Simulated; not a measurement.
EuF2, relaxed from a CdCl2-type start to space group Fm-3m (read at 0.02 Å)

The computed numbers are results of PBE+U (U_eff = 6 eV on Eu 4f), scalar-relativistic (collinear spin) in a plane-wave PAW code at 420 eV, Γ-centred 8×8×8 mesh, 0.05 eV Gaussian smearing; PAW files: the program's generated set soft_2.

```yaml
crystal:
  lattice:
    - [2.08734, 1.20513, 3.41354]
    - [-2.08734, 1.20513, 3.41354]
    - [0.00000, -2.41026, 3.41354]
  atoms:
    - { symbol: Eu, position: [0.00000, 0.00000, 0.00000] }
    - { symbol: F, position: [0.24992, 0.24992, 0.24992] }
    - { symbol: F, position: [0.75008, 0.75008, 0.75008] }
```

The start was a prototype's sites filled with these elements; the Crystallography Open Database holds the compound in this structure.

Magnetic state: ferromagnetic, site spin moments Eu 6.79 μB.

The cell is relaxed to zero pressure at this level.

Elastic constants come from the stress of slightly strained cells with relaxed atoms, in GPa, Voigt order xx, yy, zz, yz, xz, xy in the Cartesian frame of the vectors above. The crystal is cubic, but these axes aren't its cube axes, so the tensor shows more than three constants.

```
103.6  45.1  47.7  -3.9   0.0   0.0
 45.1 103.6  47.7   3.9   0.0   0.0
 47.7  47.7 100.6   0.0   0.0   0.0
 -3.9   3.9   0.0  32.1   0.0   0.0
  0.0   0.0   0.0   0.0  32.1  -3.9
  0.0   0.0   0.0   0.0  -3.9  29.3
```

Work out the Voigt, Reuss and Hill moduli.

Voigt: K = (C11 + C22 + C33 + 2(C12 + C13 + C23))/9 = 65 GPa, G = (C11 + C22 + C33 − C12 − C13 − C23 + 3(C44 + C55 + C66))/15 = 30 GPa. Reuss, from the compliances S = C⁻¹: K = 65 GPa, G = 29 GPa. Hill means: K = 65 GPa, G = 30 GPa.

And Young's modulus, Poisson's ratio, Pugh's ratio and the anisotropy?

E = 9KG/(3K + G) = 77 GPa, ν = (3K − 2G)/(6K + 2G) = 0.30, K/G = 2.21 (over the 1.75 that Pugh's rule, made for metals, takes as the line between brittle and ductile), universal anisotropy index 5G_V/G_R + K_V/K_R − 6 = 0.09. The eigenvalues of C are 27, 31, 35, 53, 60, 196 GPa, all positive.

What sound velocities and Debye temperature follow for a polycrystal?

With a density of 6.123 g/cm³ (mean mass 63.3 u, 17.17 Å³/atom), K = 65.5 and G = 29.58 GPa from the unrounded constants, v_l = √((K + 4G/3)/ρ) = 4140 m/s and v_t = √(G/ρ) = 2200 m/s. The mean [(1/v_l³ + 2/v_t³)/3]^(−1/3) is 2460 m/s, and θ_D = (ħ/k_B)(6π²/V)^(1/3) v_m ≈ 280 K, with V the volume an atom. This is the low-temperature, elastic estimate.

The equation of state, an independent route, gives B0 = 66 GPa, against 65 GPa here.

Cost: 2.9 min on 2 threads of Arm Neoverse V1, with other jobs on the host, peak memory 0.74 GiB.

Scalar-relativistic only: spin–orbit splittings of the heavy atoms' levels are missing. Site moments are of spin, integrated over atomic spheres. The moments were started parallel, and the real magnetic order may be another.
